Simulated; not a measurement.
BeI2 (CdI2 type) (r2SCAN+rVV10 geometry), in the program:

```cif
data_structure
_symmetry_space_group_name_H-M 'P-3m1'
_symmetry_Int_Tables_number 164
_cell_length_a 3.8331
_cell_length_b 3.8331
_cell_length_c 6.6576
_cell_angle_alpha 90.000
_cell_angle_beta 90.000
_cell_angle_gamma 120.000
_cell_volume 84.71
loop_
_atom_site_label
_atom_site_type_symbol
_atom_site_symmetry_multiplicity
_atom_site_Wyckoff_symbol
_atom_site_fract_x
_atom_site_fract_y
_atom_site_fract_z
_atom_site_occupancy
Be1 Be 1 a 0.00000 0.00000 0.00000 1
I1 I 2 d 0.33333 0.66667 0.22758 1
```

G0W0@PBE with 464 empty bands, a screening cutoff of 180 eV and a 6×6×4 mesh (PAW, contour deformation) gives 3.662 eV over the mesh points, from a PBE gap of 2.447 eV; it sums over 482 bands with 465 plane waves in the screening and a wave cutoff of 420 eV. No extrapolation in bands, cutoff or mesh was made for G0W0. The calculation is spin-unpolarised, and the structure need not be a phase that has been made.

(1) Estimate the gap with empty bands 192, screening cutoff 100 eV.

(2) Another run gave a Kohn-Sham gap of 2.450 eV and a G0W0 gap of 3.466 eV, summing over 473 bands with 465 plane waves in the screening and a wave cutoff of 1800 eV. What was changed?

## Answers

(1) 3.532 eV (-0.129 eV), from a Kohn-Sham gap of 2.447 eV.

(2) Potentials of the kind norm-conserving, with them a wave cutoff of 1800 eV. The wave cutoff gives it away.

Spin-orbit coupling is left out, which matters wherever the heavy atoms make up the band edges.

Time and hardware: 3 timed runs behind this (inputs of 3 atoms) took 26 s to 1.8 min of wall time each, on one NVIDIA H100 GPU, with 2 threads of AMD EPYC 7R13 (Zen 3). The hosts were shared, so the times are rough. The program was a development build.
